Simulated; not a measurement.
**ZnF2: stable or not**

The cell was found from a structure generator's guess, not taken from experiment.

Computed with DFT PBE, scalar-relativistic, plane waves, PAW. Plane waves to 420 eV, a 6×6×6 mesh through Γ for the 6-atom cell and 0.02 eV Gaussian smearing; no spin polarisation.

```cif
data_structure
_symmetry_space_group_name_H-M 'Fd-3m:1'
_symmetry_Int_Tables_number 227
_cell_length_a 8.8558
_cell_length_b 8.8558
_cell_length_c 8.8558
_cell_angle_alpha 90.000
_cell_angle_beta 90.000
_cell_angle_gamma 90.000
_cell_volume 694.52
loop_
_atom_site_label
_atom_site_type_symbol
_atom_site_symmetry_multiplicity
_atom_site_Wyckoff_symbol
_atom_site_fract_x
_atom_site_fract_y
_atom_site_fract_z
_atom_site_occupancy
Zn1 Zn 8 b 0.25000 0.75000 0.25000 1
F1 F 16 d 0.12500 0.62500 0.12500 1
```

The zero of energy is the elements' standard structures at the same level (F₂ as a molecule); no fitted shifts are applied.

Q: These tests were run: energy against the elements; phonons at Γ. What do they show?

A:

```
                       test                            result
energy against the elements                    −2.193 eV/atom
               phonons at Γ  imaginary modes down to 48i cm⁻¹
```

It fails one test: phonons at Γ. So it isn't even a local minimum.

The run for the phonons used a 6×6×6 k mesh.

Wall-clock times, where recorded: PBE single point (6 atoms), 2.4 s; PBE cell relaxation (2 runs, 6 atoms), 24 to 25 s each; PBE phonon run, 4.9 min. They ran on one thread of Arm Neoverse V1. Launch command: `dft run input.yaml --threads 1 --pin off --max-ram 2048MiB --backend cpu --events-out ev --progress --plain --runs-dir out`. This isn't a like-for-like benchmark. The hosts were shared, and the program was a development build.
